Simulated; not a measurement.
All numbers below come from an electronic-structure code, DFT PBE, scalar-relativistic, plane waves, PAW. All cells share a 420 eV cutoff and Γ-centred k meshes spaced at most about 0.3 Å⁻¹ (about 0.25 or finer for metals, 2π included). No spin polarisation.

All energies are static (0 K, no zero-point motion).

Two forms of NaCa₄Lu₃ were relaxed alike.

A.

```
CELL_PARAMETERS angstrom
-2.99878 2.99878 7.82780
2.99878 -2.99878 7.82780
2.99878 2.99878 -7.82780
ATOMIC_POSITIONS crystal
Na 0.00000 0.00000 0.00000
Ca 0.62623 0.12623 0.50000
Ca 0.12623 0.62623 0.50000
Ca 0.37377 0.87377 0.50000
Ca 0.87377 0.37377 0.50000
Lu 0.74247 0.74247 0.00000
Lu 0.25753 0.25753 0.00000
Lu 0.50000 0.50000 0.00000
```

B.

```
CELL_PARAMETERS angstrom
3.67857 2.12383 6.08235
-3.67857 2.12383 6.08235
0.00000 -4.24765 6.08235
ATOMIC_POSITIONS crystal
Na 0.00000 0.00000 0.00000
Ca 0.00000 0.00000 0.50000
Ca 0.50000 0.00000 0.00000
Ca 0.00000 0.50000 0.00000
Ca 0.50000 0.50000 0.50000
Lu 0.50000 0.50000 0.00000
Lu 0.00000 0.50000 0.50000
Lu 0.50000 0.00000 0.50000
```

Problem. Which is lower in energy, and by how much?

Solution. They are level within the accuracy (under 1 meV/atom apart). A has space group I4/mmm (No. 139), 35.2 Å³/atom and no gap on its mesh; B has space group R-3m (No. 166), 35.6 Å³/atom and no gap. Counting all near atoms (those within 1.25 times the shortest distance at each site; a plus sign parts nearer from farther groups; a slash parts the counts of unlike sites), A has Na 8+6, Ca 14, Lu 10+4/14 and B has Na 12, Ca 12, Lu 12. Even the lower one lies +0.24 eV/atom against the reference forms of the elements (uncorrected), so neither is stable at this level. In A, Na is surrounded by 8 Ca at 3.59 Å and 6 Lu at 4.03–4.24 Å; around Ca lie 6 Lu at 3.51–3.64 Å, 2 Na at 3.59 Å, 2 Ca at 3.88–3.95 Å and 4 Ca at 4.24 Å; Lu on a site of symmetry 4mm has 8 Ca at 3.51–3.64 Å, 1 Lu at 3.80 Å, 1 Na at 4.03 Å and 4 Lu at 4.25 Å; 1 more site not described. In B, around Na lie 6 Lu at 3.68 Å and 6 Ca at 3.71 Å; Ca on a site of symmetry 2/m has 6 Ca at 3.68 Å, 2 Na at 3.71 Å and 4 Lu at 3.71 Å; Lu has 4 Lu at 3.68 Å, 2 Na at 3.68 Å and 6 Ca at 3.71 Å; 1 more site not described. Both come from invented guesses. The lowest form computed isn't among them: it has space group P4/mmm (No. 123), 35.8 Å³/atom and lies 61 meV/atom below the best shown.

The k mesh leaves some 4 meV/atom of noise in the energy of each metallic cell. Cells relaxed within their symmetry can be saddle points. Some structure types and database cells were kept out of the candidates from the start, so a known form may be missing.
